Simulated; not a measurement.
System: TlCl (CsCl type), 2 atoms in the cell.

```xyz
2
Lattice="3.9000 0.0000 0.0000 0.0000 3.9000 0.0000 0.0000 0.0000 3.9000" Properties=species:S:1:pos:R:3 pbc="T T T"
Tl    0.0000    0.0000    0.0000
Cl    1.9500    1.9500    1.9500
```

Code and potentials: all-electron LAPW. Settings of the plain PBE run: k-mesh 6×6×6 Γ-centred; Fermi–Dirac smearing of 0.02 eV; no spin polarisation; no spin–orbit coupling.

Plain PBE gives:

```json
{
 "Pressure": "0.00 GPa",
 "Gap on the mesh": "2.20 eV"
}
```

(1) What changes under PBE with spin–orbit coupling?

(2) What changes under r²SCAN?

Results:

(1) The pressure falls by 0.15 GPa to -0.15 GPa; the gap drops by 0.40 eV to 1.80 eV.

(2) The pressure goes down by 1.19 GPa to -1.19 GPa; the gap goes up by 0.422 eV to 2.626 eV.

A gap read on the mesh is an upper bound of this method's gap, since the mesh can miss a band edge. Semilocal functionals give gaps that mostly lie well below measured ones.
